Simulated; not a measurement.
**Polymorphs of HfBi2O2**

All numbers below come from DFT PBE, scalar-relativistic, plane waves, PAW. All cells share a 420 eV cutoff and Γ-centred k meshes spaced at most about 0.3 Å⁻¹ (about 0.25 or finer for metals, 2π included). No spin polarisation.

The zero of energy is the elements' standard structures at the same level (O₂ as a molecule); no fitted shifts are applied.

These are static total energies at zero pressure. Only the structures computed here compete, so a lower one can exist. No dispersion correction is applied, so the spacing and binding between layers, chains or molecules are poorly described (P-6m2), and this can change margins and order among such cells. These runs have no spin–orbit coupling, which can matter for Bi and Hf.

Invented guesses were relaxed alike, and ends that match in structure were merged. ΔE counts from the first row. Coordination counts O atoms around Bi and Hf (those within 1.25 times the shortest such distance or 1.15 times the sum of covalent radii; the shortest distance is added where it is long for a bond). The ends were matched against large subsets of the Crystallography Open Database and the Materials Project, so a missing match doesn't prove that a structure is unreported.

```
#            reached from  type and space group  atoms  Å³/atom           coordination  ΔE (meV/atom)  gap on mesh (eV)  in databases
1             random cell       P-6m2 (No. 187)      5     21.0  Hf 6, Bi 3 from 3.6 Å              0              0.00      no match
2             random cell      I4/mmm (No. 139)      5     20.7  Hf 4, Bi 2 from 2.8 Å            254              0.00      no match
3             random cell      P6/mmm (No. 191)      5     23.4  Hf 6, Bi 6 from 4.0 Å            436              0.00      no match
4    K2HgO2 type (I4/mmm)      I4/mmm (No. 139)      5     21.1  Hf 2, Bi 5 from 2.9 Å            670              0.00      no match
5  LaCu2Ge2 type (I4/mmm)      I4/mmm (No. 139)      5     22.4  Hf 2, Bi 4 from 2.7 Å            839              0.00      no match
6    CaZn2P2 type (P-3m1)       P-3m1 (No. 164)      5     19.8  Hf 6 from 4.1 Å, Bi 4           1430              0.00      no match
```

The lowest: Space group P-6m2 (No. 187), hexagonal, a = 3.243 Å, c = 11.533 Å. Hf has 6 O at 2.21 Å; around Bi lie 1 Bi at 3.04 Å, 6 Bi at 3.24 Å and 3 O at 3.61 Å; O is surrounded by 3 Hf at 2.21 Å, 1 O at 2.33 Å, 6 O at 3.24 Å and 3 Bi at 3.61 Å. Its energy over the elements is −1.50 eV/atom. Whether it is stable depends on the other phases of the system, which aren't compared here. An observed structure of this formula, if there is one, may be missing.

```xyz
5
Lattice="3.2433 0.0000 0.0000 -1.6216 2.8087 0.0000 0.0000 0.0000 11.5330" Properties=species:S:1:pos:R:3 pbc="T T T"
Hf    0.0000    0.0000    5.7665
Bi    1.6216    0.9362   10.0127
Bi    1.6216    0.9362    1.5203
O     0.0000    1.8725    4.6011
O     0.0000    1.8725    6.9319
```

The second: Space group I4/mmm (No. 139), tetragonal, a = 4.291 Å, c = 11.265 Å. Hf is surrounded by 4 O at 2.15 Å and 8 Bi at 3.54 Å; Bi is surrounded by 2 O at 2.82 Å, 4 Bi at 3.03 Å and 4 Hf at 3.54 Å; O has 2 Hf at 2.15 Å and 2 Bi at 2.82 Å. Counting O atoms around Bi and Hf, the first has Hf 6, Bi 3 from 3.6 Å and the second has Hf 4, Bi 2 from 2.8 Å. Cells relaxed within their symmetry can be saddle points. Some candidate types were left out of the draw beforehand, so a known form may be missing.
